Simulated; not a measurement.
**Al started on a Si site in zincblende SiC, 64 atoms, charge +1**

All numbers come from an electronic-structure code (PAW, plane waves, no spin–orbit coupling) at the single k point (¼, ¼, ¼) without its symmetry partners. The atoms were relaxed with PBEsol in a fixed cell; other functionals are single points on those atoms unless said otherwise. The valence top and gap of the host come from its small cell on a dense mesh, with the band extrema sought between the mesh points, lined up by the mean potential, PBEsol gap 1.24 eV, r²SCAN gap 1.71 eV. The charge correction uses an assumed dielectric constant of 9.7.

Cell: a = 8.714 Å, b = 8.714 Å, c = 8.714 Å, α = 90.00°, β = 90.00°, γ = 90.00°.

Nearest atoms after relaxation, from the placed atom (for vacancies from the middle of the vacant sites): C at 1.95 Å, C at 2.00 Å, C at 2.00 Å, C at 2.00 Å, Si at 3.07 Å, Si at 3.07 Å, Si at 3.07 Å, Si at 3.09 Å.

Chemical potentials μ are those of reference phases of the elements at zero temperature by the same functional (the usual solids, diamond for C, grey Sn, and the molecules H2, N2, O2, F2, Cl2, Br2 and S8).

| functional | E(defect) − E(host) − Σ nμ + q·E_VBM (eV) | monopole (eV) | alignment (eV) | formation energy at E_F = VBM (eV) | moment (μB) | wall time, shared host |
| --- | --- | --- | --- | --- | --- | --- |
| PBEsol | 2.07 | 0.24 | -0.14 | 2.17 | 2.0 | 64 s on 7 threads of Neoverse-V2 (relaxation) |
| r²SCAN | 1.93 | 0.24 | -0.14 | 2.03 | 2.0 | 42 s on 7 threads of Neoverse-V2 |

Question: How does the monopole term follow by hand for this cubic cell?

Answer: q²·α·e²/(4πε₀)/(2εL) with the Madelung constant α = 2.837 and e²/4πε₀ = 14.40 eV·Å: 1 × 2.837 × 14.40 / (2 × 9.7 × 8.714) = 0.24 eV.

r²SCAN one-electron levels near the gap (the ten most localised at most), from the host's valence top, not corrected for the charge's images:

```
level (eV)  spin  filling  atoms sharing it  element of the atom with most weight
     -0.16    up     1.00              45.6                                spread
     -0.16    up     1.00              45.7                                spread
      0.08  down     0.00              24.7                                spread
      0.08  down     0.00              25.0                                spread
```

The charge may sit partly in a band of the host, at the cell's one k point and not at the band edge; then the formation energy is too high and the charge correction doesn't apply as it stands.

All elements are taken at their own reference at once; growth conditions shift these energies, within the limits that competing phases set.

One k point and a cell of this size can leave errors of several tenths of an eV in such numbers.
